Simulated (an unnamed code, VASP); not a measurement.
**Two plane-wave programs on HfS2**

```
Hf S
1.0
     3.61836    0.00000    0.00000
    -1.80918    3.13359    0.00000
     0.00000    0.00000   23.32183
Hf S
1 2
Direct
  0.00000 0.00000 0.25536
  0.33333 0.66667 0.31777
  0.66667 0.33333 0.19295
```

Alike in both runs: task single point; functional PBE; dispersion D3(BJ); k mesh 9 × 9 × 1; occupations gaussian, width 0.05 eV; no spin polarisation.

|  | VASP | unnamed code |
| --- | --- | --- |
| version | VASP 6.6.1 | unnamed code |
| potentials or method | VASP PAW PBE potentials, release 64 (Hf_pv, S) | scalar-relativistic, plane waves, PAW |
| plane-wave cutoff (eV) | 520 | 420 |
| valence electrons in the cell | 22 | 38 |

|  | VASP | unnamed code | unnamed code less VASP |
| --- | --- | --- | --- |
| gap on the k mesh at the Fermi level (eV) | 1.25 | 1.23 | -0.015 |
| least direct gap on the mesh (eV) | 2.08 | 2.06 | -0.020 |
| rms of the force components (eV/Å) | 0.032 | 0.001 | -0.0311 |

Atom by atom the forces differ by 0.031 eV/Å (rms over components). The functional is the same, so the differences come from potentials, cutoffs and numerics. The two sets of potentials don't hold the same shells in valence.

Caveats: spin-orbit coupling is left out, which moves the levels of the heavy elements.
